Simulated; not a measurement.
# Two self-consistent states of VO, rocksalt type

An SCF can end in more than one state. Here VO, rocksalt type, a structure type of another compound, with these elements put in, is run from each state found earlier: which lies lowest, and what else changes?

Program: an electronic-structure code. Level of theory: DFT, PBE, with U_eff = 6.09 eV on V d, plane waves, PAW. These are calculated values, not measurements.

## 1. Geometry

It takes space group Fm-3m (No. 225, cubic). The conventional cell has a = 4.412 Å, b = 4.412 Å, c = 4.412 Å, α = 90.00°, β = 90.00°, γ = 90.00°. Around V (site symmetry m-3m) lie 6 O at 2.21 Å. O (site symmetry m-3m) has 6 V at 2.21 Å as nearest neighbours.

In its conventional cell, by symmetry (the run takes the cell typed in the input):

```cif
data_structure
_symmetry_space_group_name_H-M 'Fm-3m'
_symmetry_Int_Tables_number 225
_cell_length_a 4.4121
_cell_length_b 4.4121
_cell_length_c 4.4121
_cell_angle_alpha 90.000
_cell_angle_beta 90.000
_cell_angle_gamma 90.000
_cell_volume 85.89
loop_
_atom_site_label
_atom_site_type_symbol
_atom_site_symmetry_multiplicity
_atom_site_Wyckoff_symbol
_atom_site_fract_x
_atom_site_fract_y
_atom_site_fract_z
_atom_site_occupancy
V1 V 4 a 0.00000 0.00000 0.00000 1
O1 O 4 b 0.50000 0.00000 0.00000 1
```

The states: A, V1 up, V2 up (collinear spin); B, V1 up, V2 down (collinear spin). Each run reads its own saved solution as saved_state.

## 2. Run from state A

The input, input.yaml:

```yaml
crystal:
  lattice:
    - [4.41208033, 2.20604017, 2.20604017]
    - [2.20604017, 4.41208033, 2.20604017]
    - [2.20604017, 2.20604017, 4.41208033]
  atoms:
    - { symbol: V, position: [0.0, 0.0, 0.0], spin: 3.0 }
    - { symbol: V, position: [0.5, 0.5, 0.5], spin: 3.0 }
    - { symbol: O, position: [0.25, 0.25, 0.25] }
    - { symbol: O, position: [0.75, 0.75, 0.75] }
kpoints:
  mp_grid: { grid: [7, 7, 7], shift: [0, 0, 0] }
magnetization:
  spin_polarized: true
scf:
  occupations: { method: fermi_dirac, width: 0.0481 }
  lower_state_search: "off"
  max_iter: 200
hamiltonian:
  pseudopotentials: { kind: paw }
  xc: pbe
  hubbard:
    projectors: all-electron-ortho-atomic
    sites: [{ species: V, l: d, u_eff: 6.09 }]
basis:
  ecutwfc: 420
  fft_grid_basis: typed
output:
  forces: true
  stress: true
  eigenvalues: true
  bader: true
  populations: true
  elf: true
  write_potential: true
  volumetric_format: npy
  dos:
    e_range: [-12, 8]
    de: 0.05
    projected: { site_lists: { O: [O], V: [V] } }
checkpoint:
  read: saved_state
```

The program printed, cut to the lines that bear on the results:

```text
Warning: checkpoint.read: basis.xc_grid differs: saved 1, current 2 (points along each axis for each point of the dense box; where the key is left out runs that use forces, runs that use the stress, dielectric runs by a finite field, finite-displacement phonons, runs of [...]
Warning: RAYON_NUM_THREADS=1 ignored (pool sized by the plan → 1); use --threads N
V: projections on atomic orbitals take those of the free atom [Ne] 3s2 3p6 3d3 4s2, of charge +0.00 (hamiltonian.pseudopotentials.projection_atoms); the dataset's partial waves leave at most 5.8e-7 of an orbital's norm unspanned inside its sphere
O: projections on atomic orbitals take those of the free atom [He] 2s2 2p4, of charge +0.00 (hamiltonian.pseudopotentials.projection_atoms); the dataset's partial waves leave at most 1.9e-8 of an orbital's norm unspanned inside its sphere
[...]
Pseudopotentials: kind: paw
Pseudopotential: V, paw, valence charge 13, recommended cutoff 420 eV (normal), V.paw
Pseudopotential: O, paw, valence charge 6, recommended cutoff 420 eV (normal), O.paw
Functional definition: PBE
[...]
Crystal: 4 atoms, lattice volume = 42.944 Å³
Basis set: ecut = 420 eV, 821 PW (Γ), exchange–correlation on 80×80×80 points (8 copies of the dense FFT grid, shifted against one another)
Bands: 27, of which v1, the nominal top of the filled ones, is band 19 counted from 1 (18 counted from 0)
Symmetry: 24 space group operations
Space group: Fm-3m (ITA 225), of the structure as read, at distance tolerance 3.5e-5 Å
[...]
SCF converged after 8 iterations
Magnetization: 6.0000 μB (22.0000 up, 16.0000 down)
Absolute magnetization: 6.0024 μB (∫|ρ↑−ρ↓|, with the PAW one-centre terms)
Spin contamination: 0.0095 ħ² per cell (⟨S²⟩ above its minimum at these occupations)
Per-site moments (μB) at R_I (Å): [(2.347060797230745, 0.90999156703125), (2.3470607972307453, 0.9099915670312496), (0.03515583828571918, 0.90999156703125), (0.0351558382857191, 0.9099915670312496)]
Free energy (F): -6956.573749 eV
[...]
E sigma→0 (E₀):  -6956.573749 eV
Fermi energy:    13.684730 eV
[...]
--- Forces (eV/Å), atoms counted from 1 ---
  atom   1  V      0.00000000    -0.00000000     0.00000000
  atom   2  V      0.00000000    -0.00000000     0.00000000
  atom   3  O     -0.00000000     0.00000000    -0.00000000
  atom   4  O      0.00000000     0.00000000    -0.00000000
[...]
--- Stress (GPa, compression-positive) ---
       10.213763       0.000055       0.000055
        0.000055      10.213763       0.000055
        0.000055       0.000055      10.213763
  P = ⅓ Tr σ = 10.2138 GPa (102.138 kbar)
--- Band table (eV; the first three rows and the last of 88) ---
[... band rows left out ...]
[...]
Occupation matrices written to <dir>
--- Löwdin populations: 4 sites ---
  site symbol       q [e]    m [muB]
     0      V     11.9123     2.9676
     1      V     11.9123     2.9676
     2      O      6.9966     0.0179
     3      O      6.9966     0.0179
  spilling = 0.004798 (of n_electrons = 38.000000)
--- Bader charges: 4 sites ---
  site symbol  charge [e]  shift [e]    m [muB]
     0      V      1.4933     0.0035     2.7729
     1      V      1.4933     0.0035     2.7729
     2      O     -1.4933     0.0035     0.2271
     3      O     -1.4933     0.0035     0.2271
  estimated error of the sums over rays = 4.0e-4 e
```

Run time: 30 s. Hardware: 1 thread of an Arm CPU, shared host; peak memory 0.45 GiB.

## 3. What state A looks like

States per cell by energy window, from dos.tsv and pdos.tsv (tetrahedra; eV from the Fermi level):

| from | to | total | up | down | O p | V d |
| --- | --- | --- | --- | --- | --- | --- |
| -9.0 | -8.0 | 0.04 | 0.04 | 0.00 | 0.02 | 0.02 |
| -8.0 | -7.0 | 0.81 | 0.81 | 0.00 | 0.41 | 0.30 |
| -7.0 | -6.0 | 1.44 | 1.32 | 0.12 | 0.85 | 0.45 |
| -6.0 | -5.0 | 3.14 | 1.48 | 1.67 | 2.03 | 0.84 |
| -5.0 | -4.0 | 4.60 | 2.28 | 2.32 | 3.55 | 0.92 |
| -4.0 | -3.0 | 2.77 | 0.88 | 1.90 | 2.08 | 0.64 |
| -3.0 | -2.0 | 1.74 | 1.74 | 0.01 | 0.48 | 1.24 |
| -2.0 | -1.0 | 3.45 | 3.45 | 0.00 | 0.95 | 2.44 |
| -1.0 | 0.0 | 0.00 | 0.00 | 0.00 | 0.00 | 0.00 |
| 0.0 | 1.0 | 0.00 | 0.00 | 0.00 | 0.00 | 0.00 |
| 1.0 | 2.0 | 0.01 | 0.01 | 0.00 | 0.00 | 0.00 |
| 2.0 | 3.0 | 0.12 | 0.11 | 0.01 | 0.01 | 0.03 |
| 3.0 | 4.0 | 1.28 | 0.81 | 0.46 | 0.05 | 0.91 |

On the mesh the valence top lies at -1.18 eV and the conduction bottom at 1.09 eV on this scale.

By element, from the tables in the log (a charge is positive for electrons lost): Löwdin charges also hold the electrons that the projection spills.

| element | atoms | Bader charge (e) | Bader volume (Å³) | Löwdin charge (e) | Bader moment, size (μB) |
| --- | --- | --- | --- | --- | --- |
| V | 2 | +1.49 | 9.9 | +1.09 | 2.77 |
| O | 2 | -1.49 | 11.6 | -1.00 | 0.23 |

Löwdin charges rest on a small set of atomic orbitals that misses 0.5 % of the electrons, so they need not add up to the cell's charge and can differ from Bader's even in sign.

Occupation eigenvalues of the Hubbard shells:

| atom | shell | spin | eigenvalues |
| --- | --- | --- | --- |
| V1 | d | up | 0.12 0.12 1.00 1.00 1.00 |
| V1 | d | down | 0.03 0.03 0.03 0.10 0.10 |
| V2 | d | up | 0.12 0.12 1.00 1.00 1.00 |
| V2 | d | down | 0.03 0.03 0.03 0.10 0.10 |

The main site moments: V1 up, V2 up.

## 4. Run from state B

input.yaml, as its differences from that of step 2:

```diff
@@ -7,3 +7,3 @@
     - { symbol: V, position: [0.0, 0.0, 0.0], spin: 3.0 }
-    - { symbol: V, position: [0.5, 0.5, 0.5], spin: 3.0 }
+    - { symbol: V, position: [0.5, 0.5, 0.5], spin: -3.0 }
     - { symbol: O, position: [0.25, 0.25, 0.25] }
@@ -12,2 +12,13 @@
   mp_grid: { grid: [7, 7, 7], shift: [0, 0, 0] }
+  band_path:
+    path:
+      - [0.0, 0.0, 0.0]
+      - [0.5, 1.0, 0.5]
+      - [0.875, 1.25, 0.875]
+      - [1.125, 1.125, 0.75]
+      - [0.0, 0.0, 0.0]
+      - [1.0, 1.0, 1.0]
+      - [1.0, 1.25, 0.75]
+      - [0.5, 1.0, 0.5]
+    npoints: 8
 magnetization:
```

The program printed, cut to the lines that bear on the results:

```text
Warning: checkpoint.read: basis.xc_grid differs: saved 1, current 2 (points along each axis for each point of the dense box; where the key is left out runs that use forces, runs that use the stress, dielectric runs by a finite field, finite-displacement phonons, runs of [...]
Warning: RAYON_NUM_THREADS=1 ignored (pool sized by the plan → 1); use --threads N
V: projections on atomic orbitals take those of the free atom [Ne] 3s2 3p6 3d3 4s2, of charge +0.00 (hamiltonian.pseudopotentials.projection_atoms); the dataset's partial waves leave at most 5.8e-7 of an orbital's norm unspanned inside its sphere
O: projections on atomic orbitals take those of the free atom [He] 2s2 2p4, of charge +0.00 (hamiltonian.pseudopotentials.projection_atoms); the dataset's partial waves leave at most 1.9e-8 of an orbital's norm unspanned inside its sphere
[...]
Pseudopotentials: kind: paw
Pseudopotential: V, paw, valence charge 13, recommended cutoff 420 eV (normal), V.paw
Pseudopotential: O, paw, valence charge 6, recommended cutoff 420 eV (normal), O.paw
[...]
Fermi energy:    13.880594 eV
[...]
--- Forces (eV/Å), atoms counted from 1 ---
  atom   1  V     -0.00000000     0.00000000     0.00000000
  atom   2  V      0.00000000     0.00000000    -0.00000000
  atom   3  O      0.00000000     0.00000000     0.00000000
  atom   4  O     -0.00000000    -0.00000000    -0.00000000
[...]
--- Stress (GPa, compression-positive) ---
        7.072194      -2.141474      -2.141474
       -2.141474       7.072194      -2.141474
       -2.141474      -2.141474       7.072194
  P = ⅓ Tr σ = 7.0722 GPa (70.722 kbar)
--- Band table (eV; the first three rows and the last of 88) ---
[... band rows left out ...]
[...]
Occupation matrices written to <dir>
--- Löwdin populations: 4 sites ---
  site symbol       q [e]    m [muB]
     0      V     11.9180     2.9475
     1      V     11.9180    -2.9475
     2      O      6.9905     0.0000
     3      O      6.9905     0.0000
  spilling = 0.004815 (of n_electrons = 38.000000)
--- Bader charges: 4 sites ---
  site symbol  charge [e]  shift [e]    m [muB]
     0      V      1.4980     0.0035     2.7390
     1      V      1.4980     0.0035    -2.7390
     2      O     -1.4980     0.0035     0.0000
     3      O     -1.4980     0.0035     0.0000
  estimated error of the sums over rays = 3.9e-4 e
```

Run time: 35 s. Hardware: 1 thread of an Arm CPU, shared host; peak memory 0.46 GiB.

## 5. State B: levels and charges

States per cell by energy window, from dos.tsv and pdos.tsv (tetrahedra; eV from the Fermi level):

| from | to | total | up | down | O p | V s | V d |
| --- | --- | --- | --- | --- | --- | --- | --- |
| -8.0 | -7.0 | 0.74 | 0.37 | 0.37 | 0.40 | 0.08 | 0.25 |
| -7.0 | -6.0 | 2.69 | 1.35 | 1.35 | 1.69 | 0.21 | 0.71 |
| -6.0 | -5.0 | 2.43 | 1.22 | 1.22 | 1.48 | 0.07 | 0.82 |
| -5.0 | -4.0 | 5.44 | 2.72 | 2.72 | 4.33 | 0.04 | 0.98 |
| -4.0 | -3.0 | 1.34 | 0.67 | 0.67 | 0.80 | 0.01 | 0.52 |
| -3.0 | -2.0 | 3.67 | 1.83 | 1.83 | 1.15 | 0.04 | 2.46 |
| -2.0 | -1.0 | 1.68 | 0.84 | 0.84 | 0.50 | 0.03 | 1.14 |
| -1.0 | 0.0 | 0.00 | 0.00 | 0.00 | 0.00 | 0.00 | 0.00 |
| 0.0 | 1.0 | 0.00 | 0.00 | 0.00 | 0.00 | 0.00 | 0.00 |
| 1.0 | 2.0 | 0.00 | 0.00 | 0.00 | 0.00 | 0.00 | 0.00 |
| 2.0 | 3.0 | 0.15 | 0.07 | 0.07 | 0.01 | 0.07 | 0.02 |
| 3.0 | 4.0 | 1.21 | 0.61 | 0.61 | 0.06 | 0.21 | 0.81 |
| 4.0 | 5.0 | 4.98 | 2.49 | 2.49 | 0.29 | 0.24 | 4.08 |

On the mesh the valence top lies at -1.69 eV and the conduction bottom at 1.52 eV on this scale.

Gathered by element (positive charge: electrons given up): Löwdin charges also hold the electrons that the projection spills.

| element | atoms | Bader charge (e) | Bader volume (Å³) | Löwdin charge (e) | Bader moment, size (μB) |
| --- | --- | --- | --- | --- | --- |
| V | 2 | +1.50 | 9.9 | +1.08 | 2.74 |
| O | 2 | -1.50 | 11.6 | -0.99 | 0.00 |

The Löwdin projection spills 0.5 % of the electrons and depends on the orbitals chosen; where it disagrees with Bader's partition, neither is an observable.

Occupation eigenvalues of the Hubbard shells:

| atom | shell | spin | eigenvalues |
| --- | --- | --- | --- |
| V1 | d | up | 0.12 0.12 0.99 0.99 0.99 |
| V1 | d | down | 0.04 0.04 0.04 0.10 0.10 |
| V2 | d | up | 0.04 0.04 0.04 0.10 0.10 |
| V2 | d | down | 0.12 0.12 0.99 0.99 0.99 |

The main site moments: V1 up, V2 down.

## 6. Comparison

| state | free energy (meV/atom) | largest site moment (μB) | size of the net moment (μB/cell) | gap (eV) | pressure (GPa) | largest force (eV/Å) | SCF cycles |
| --- | --- | --- | --- | --- | --- | --- | --- |
| A | 66.7 | 2.35 | 6.00 | 2.28 | 10.2 | 0.00 | 8 |
| B | 0.0 | 2.33 | 0.00 | 3.21 | 7.1 | 0.00 | 9 |

What this shows: State B lies lowest, 66.7 meV per atom under state A. Gaps that take in a band path and gaps read on the mesh alone aren't sampled alike. At the same volume their pressures differ by 3.1 GPa. Every run converged, so convergence alone does not show that a state is the lowest.
